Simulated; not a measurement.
**ZnSnN2 (ordering on zincblende) by several functionals**

All numbers come from an electronic-structure code. Note: simulated data, non-magnetic, for a generated structure that need not be the stable one.

The cell is an ordered 8-atom cell of ZnSnN2 on the zincblende lattice (R3m); cell and atoms were relaxed with r2SCAN. It is trigonal, R3m (No. 160); a = 3.423 Å, c = 32.822 Å in the conventional setting, 13.88 Å³ an atom. Around Zn lie 3 N at 1.99 Å; around Zn lie 4 N at 1.99–2.10 Å; around Sn lie 4 N at 1.96–2.19 Å; around Sn lie 4 N at 2.04–2.18 Å; around N lie 4 Zn at 1.99 Å; around N lie 1 Sn at 1.96 Å and 3 Zn at 2.10 Å; around N lie 4 Sn at 2.18–2.19 Å; around N lie 3 Sn at 2.04 Å.

```cif
data_structure
_symmetry_space_group_name_H-M 'R3m:H'
_symmetry_Int_Tables_number 160
_cell_length_a 3.4234
_cell_length_b 3.4234
_cell_length_c 32.8219
_cell_angle_alpha 90.000
_cell_angle_beta 90.000
_cell_angle_gamma 120.000
_cell_volume 333.12
loop_
_atom_site_label
_atom_site_type_symbol
_atom_site_symmetry_multiplicity
_atom_site_Wyckoff_symbol
_atom_site_fract_x
_atom_site_fract_y
_atom_site_fract_z
_atom_site_occupancy
Zn1 Zn 3 a 0.00000 0.00000 0.01220 1
Zn2 Zn 3 a 0.66667 0.33333 0.07888 1
Sn1 Sn 3 a 0.33333 0.66667 0.16020 1
Sn2 Sn 3 a 0.00000 0.00000 0.25490 1
N1 N 3 a 0.66667 0.33333 0.01831 1
N2 N 3 a 0.33333 0.66667 0.10036 1
N3 N 3 a 0.00000 0.00000 0.18860 1
N4 N 3 a 0.66667 0.33333 0.26988 1
```

Relaxed lattice by functional, symmetry kept:
```csv
functional,k mesh,a (Å),c (Å),volume (Å³/atom)
PBE,8×8×8,3.452,33.587,14.44
r2SCAN,8×8×8,3.423,32.822,13.88
```

Band edges at fixed r2SCAN geometry:
```csv
level,k mesh,gap (eV),kind,edges,least direct gap (eV)
PBE,8×8×8,none (overlap 0.01),–,–,–
PBE+SOC,8×8×8,none (overlap 0.02),–,–,–
r2SCAN,8×8×8,none (overlap 0.05),–,–,–
```
All runs use a smearing of 0.02 eV.
Wave cutoffs: 420 eV, 500 eV (r2SCAN).
Points off the special ones are mesh points or PBE's searched band edges, reused at the other levels.

With r2SCAN the bands overlap by 0.05 eV (counted from 1, band 36 peaks at F–Γ (0.80 of the way from F) and band 37 bottoms out at L–Γ (0.60 of the way from L)): no gap. PBE+SOC gives no gap: the lowest nominally empty band dips 0.02 eV below the top of the last filled one (its bottom at L–Γ (0.60 of the way from L), the top at F–Γ (0.80 of the way from F)), so the cell is a metal or semimetal at this level. With so small a gap spin-orbit coupling can invert the bands, which the size of the gap doesn't show: the edges may have crossed and parted again.

No level opens a gap, but no hybrid is among them, and semilocal functionals can close a real gap.

Only the levels marked +SOC include spin-orbit coupling.

Cost: 5 timed runs behind this (inputs of 8 atoms) needed 11 s to 2.9 min of wall time each (median 33 s), on 2 threads of AMD EPYC 7R13 (Zen 3), plus one NVIDIA H100 GPU for one of the runs. For example: PBE band structure, 20 s on 2 threads; r2SCAN single point, 33 s on 2 threads; PBE relaxation, 2.5 min on 2 threads; r2SCAN relaxation, 2.9 min on 2 threads. Launch command of the longest: `dft run input.yaml --threads 2 --pin off --max-ram 29491MiB --backend cpu --events-out ev --progress --plain --runs-dir out`. This isn't a like-for-like benchmark. The hosts were shared, so the times are rough. The program was a development build.
